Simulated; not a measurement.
## Levels of theory for SrCl2 (1T monolayer)

All numbers come from a PAW code. The calculation is non-magnetic, and the structure need not be a phase that has been made.

The cell is SrCl2 as a 1T monolayer; cell and atoms were relaxed with r2SCAN. The sheet's in-plane cell has a = 4.432 Å, b = 4.432 Å (γ = 120.0°), and its outermost atoms lie 2.79 Å apart along the normal. Around Sr lie 6 Cl at 2.91 Å; around Cl lie 3 Sr at 2.91 Å.

```cif
data_structure
_symmetry_space_group_name_H-M 'P 1'
_symmetry_Int_Tables_number 1
_cell_length_a 4.4316
_cell_length_b 4.4316
_cell_length_c 30.6434
_cell_angle_alpha 90.000
_cell_angle_beta 90.000
_cell_angle_gamma 120.000
_cell_volume 521.17
loop_
_atom_site_label
_atom_site_type_symbol
_atom_site_fract_x
_atom_site_fract_y
_atom_site_fract_z
_atom_site_occupancy
Sr1 Sr 0.00000 0.00000 0.29370 1
Cl1 Cl 0.33333 0.66667 0.33915 1
Cl2 Cl 0.66667 0.33333 0.24826 1
```
The sheet repeats along a and b alone.

Gaps on the r2SCAN cell, each the least over its mesh and the special points:
```csv
level,k mesh,gap (eV),kind,edges,least direct gap (eV)
LDA,6×6×1,5.50,indirect,K–Γ (0.59) → Γ,5.61
PBE,6×6×1,5.80,indirect,K–Γ (0.60) → Γ,5.90
PBE+SOC,6×6×1,5.80,indirect,K–Γ (0.59) → Γ,5.88
r2SCAN,6×6×1,6.61,indirect,K–Γ (0.59) → Γ,6.70
HSE06,6×6×1,7.11,indirect,K–Γ (0.59) → Γ,7.21
HSE06+SOC,6×6×1,7.10,indirect,K–Γ (0.59) → Γ,7.18
PBE0,6×6×1,7.85,indirect,K–Γ (0.59) → Γ,7.95
r2SCAN0,6×6×1,8.31,indirect,K–Γ (0.59) → Γ,8.42
```
PBE: smearing of 0.02 eV; the others have fixed occupations.
Wave cutoffs: 420 eV, 500 eV (r2SCAN, r2SCAN0).
Points off the special ones are mesh points or PBE's searched band edges, reused at the other levels. Set aside, since their points miss a band edge that the other levels read or their mesh is too coarse: LC-ωPBE.

With HSE06 the valence top lies at K–Γ (0.59 of the way from K) and the conduction bottom at Γ, 7.11 eV higher; the smallest vertical gap, at Γ, is 7.21 eV. Spin-orbit coupling changes the PBE gap by -0.01 eV, to 5.80 eV. Spin-orbit coupling changes the HSE06 gap by -0.01 eV, to 7.10 eV.

r2SCAN covers 61 % of the step from PBE to HSE06. For gaps to 0.1 eV, spin-orbit coupling (up to 0.03 eV here) can be left out. All these functionals give a gap of the same kind, indirect.

Only the levels marked +SOC include spin-orbit coupling.

The meshes of the hybrids are coarse, so their gaps aren't converged to the digits shown.

Timing: 10 timed runs behind this (inputs of 3 atoms) took 3.2 to 75 s of wall time each (median 24 s), on 2 threads of AMD EPYC 7R13 (Zen 3), plus one NVIDIA H100 GPU for 7 of the runs. For example: LDA single point, 3.2 s on 2 threads; PBE band structure, 5.3 s on 2 threads; PBE relaxation, 22 s on one NVIDIA H100 GPU, with 2 threads; r2SCAN relaxation, 26 s on one NVIDIA H100 GPU, with 2 threads; PBE0 single point, 49 s on one NVIDIA H100 GPU, with 2 threads; r2SCAN0 single point, 65 s on one NVIDIA H100 GPU, with 2 threads. The times give a sense of scale, and aren't a controlled comparison. The hosts were shared with other jobs. The program was a development build.
